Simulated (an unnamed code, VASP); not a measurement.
**B2As: VASP beside the unnamed code**

```xyz
6
Lattice="5.4947 0.0000 0.0000 0.0000 5.4947 0.0000 0.0000 0.0000 2.0148" Properties=species:S:1:pos:R:3 pbc="T T T"
B     0.9714    1.7759    0.0000
B     1.7759    4.5233    0.0000
B     4.5233    3.7188    0.0000
B     3.7188    0.9714    0.0000
As    0.0000    0.0000    0.0000
As    2.7473    2.7473    0.0000
```

Alike in both runs: task relaxation of cell and atoms; functional PBE; k mesh 4 × 4 × 8; occupations gaussian, width 0.1 eV; no spin polarisation.

|  | VASP | unnamed code |
| --- | --- | --- |
| version | VASP 6.6.1 | unnamed code |
| potentials or method | VASP PAW PBE potentials, release 64 (B, As) | scalar-relativistic, plane waves, PAW |
| plane-wave cutoff (eV) | 600 | 420 |
| valence electrons in the cell | 22 | 42 |

|  | VASP | unnamed code | unnamed code less VASP |
| --- | --- | --- | --- |
| gap on the k mesh at the Fermi level, each at its own relaxed structure (eV) | none | none | - |
| relaxed volume (Å³/atom) | 12.26 | 12.24 | -0.018 |
| relaxed cell length with the largest relative difference (Å) | 2.619 | 2.615 | -0.0034 |
| energy change over the relaxation (meV/atom) | -1214 | -1184 | +29.7 |

A gap of «none» marks a metal or a gap that the smearing closes. The two sets of potentials don't hold the same shells in valence.

Caveats: the k mesh is coarse (spacing up to 0.39 Å⁻¹), so the values aren't converged; the volume moved by over 15 %; the bands computed are all filled at some k points, so no gap is given.

Run times:

- unnamed code: 29 s of wall time on 1 thread of an Intel Xeon 6975P-C (Granite Rapids), started by `dft run input.yaml --threads 1 --pin off --max-ram 2048MiB --backend cpu --events-out ev --progress --plain --runs-dir out`.

Each time is that of a single run on a host shared with other jobs, which can slow it. The unnamed code's time covers its whole relaxation, of 15 steps. The unnamed code was a development build.
